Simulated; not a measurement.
Suppose MnPd₃ takes space group P6/mmm (No. 191), with Mn on 1a; Pd on 3g.

Method: DFT PBE, scalar-relativistic, plane waves, PAW. Cutoff 420 eV, Γ-centred mesh, Gaussian smearing, collinear spin.

Formation energies are uncorrected and refer to the elements' standard structures at the same level.

Q: Give the relaxed lattice parameters and positions.

A:

Space group P6/mmm (No. 191). a = 5.236 Å, b = 5.236 Å, c = 2.696 Å, α = 90.00°, β = 90.00°, γ = 120.00°
```json
{"atom": "Mn", "site": "1a", "symmetry": "6/mmm", "x": "0.0000", "y": "0.0000", "z": "0.0000"}
{"atom": "Pd", "site": "3g", "symmetry": "mmm", "x": "0.5000", "y": "0.0000", "z": "0.5000"}
```

Around Mn lie 2 Mn at 2.70 Å and 12 Pd at 2.94 Å; Pd has 6 Pd at 2.62–2.70 Å and 4 Mn at 2.94 Å. Another local minimum with the same sites may exist.

Q: And its energy and gap?

A: The energy over the elements is +0.09 eV/atom. The gap on the 12×12×16 mesh of the 4-atom cell is 0 eV (a metal). The net moment per atom is 1.10 μB and the moment by site is Mn 4.0; Pd 0.1 (×3) μB. The separate elements lie lower, so it is unstable against them.

The last run used collinear spin and Gaussian smearing of 0.10 eV. The magnetic state reached may not be the lowest. A structure relaxed within its symmetry needn't be a true minimum. Site moments count only spheres around the atoms; the net moment includes the space between them.

Wall times with 4 atoms in the input, where recorded: PBE single point, 11 s; PBE cell relaxation (2 runs), 2.1 to 4.1 min each. They ran on one thread of Intel Xeon Platinum 8259CL (Skylake/Cascade Lake). The times give a sense of scale, and aren't a controlled comparison. The hosts were shared, and the program was a development build.
